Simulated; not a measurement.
Elements on the sites of an ideal fcc lattice, at a guessed lattice constant:

```
Ag Pt Au
1.0
    -6.14402    4.09601    2.04801
     6.14402    4.09601   -2.04801
    -2.04801   -4.09601   -6.14402
Ag Pt Au
10 6 4
Cartesian
  0.0000 -2.0480 -6.1440
  0.0000 2.0480 -6.1440
  0.0000 2.0480 -2.0480
  2.0480 4.0960 -2.0480
  -4.0960 2.0480 -2.0480
  0.0000 6.1440 -2.0480
  -2.0480 2.0480 0.0000
  0.0000 4.0960 0.0000
  -4.0960 4.0960 0.0000
  -2.0480 6.1440 0.0000
  2.0480 0.0000 -6.1440
  -2.0480 -2.0480 -4.0960
  2.0480 2.0480 -4.0960
  0.0000 4.0960 -4.0960
  0.0000 0.0000 0.0000
  -2.0480 4.0960 -2.0480
  0.0000 0.0000 -4.0960
  -4.0960 0.0000 -4.0960
  -2.0480 2.0480 -4.0960
  -2.0480 0.0000 -2.0480
```

Cell and atoms were relaxed without symmetry on coarser meshes and computed once more. Theory: DFT PBE, scalar-relativistic, plane waves, PAW.

Settings: cutoff 420 eV, Γ-centred mesh 6×6×5 on the computed 20-atom cell, Gaussian smearing of 0.10 eV; no spin polarisation.

The relaxation ran on 2×2×2 (shifted) and then 4×4×3 k points with a smearing of 0.1 eV, from sites shaken by 0.02 Å.

Question: What does the relaxation give?

Answer: A volume of 17.01 Å³/atom and no gap on the mesh. It lies 0.01 eV/atom below the elements' standard states (static lattices, no corrections for gases). The atoms leave their sites by 0.05 Å (root mean square) and 0.09 Å at most, and the cell stretches by up to 1.2 % at fixed volume.

```xyz
20
Lattice="-6.0417 4.0731 2.0184 6.0623 4.1247 -2.0637 -2.0442 -4.0707 -6.1506" Properties=species:S:1:pos:R:3 pbc="T T T"
Ag   -0.0232   -2.0290   -6.1228
Ag   -0.0260    2.1071   -6.1946
Ag    0.0075    2.0800   -2.0999
Ag    2.0391    4.0918   -2.0865
Ag   -4.0148    2.0691   -2.0728
Ag    0.0389    6.1381   -2.0852
Ag   -1.9947    2.0482   -0.0356
Ag   -0.0294    4.0776   -0.0226
Ag   -4.0191    4.1154   -0.0310
Ag   -2.0088    6.1590   -0.0206
Pt    2.0098    0.0999   -6.1640
Pt   -2.0264   -2.1081   -4.0747
Pt    2.0229    2.0628   -4.1623
Pt    0.0045    4.1091   -4.1186
Pt   -2.0359   -4.0384   -6.1242
Pt   -2.0385    4.1636   -2.1042
Au   -0.0119    0.0240   -4.1632
Au   -4.0269   -0.0173   -4.0651
Au   -2.0522    2.1241   -4.1371
Au   -1.9637   -0.0375   -2.0567
```

Spin-orbit coupling is left out, which matters for the bands of heavy elements.

Cost: 2 runs of about 19 core-minutes in all (earlier runs that led there not counted), on Intel Xeon Platinum 8375C (Ice Lake) (shared hosts).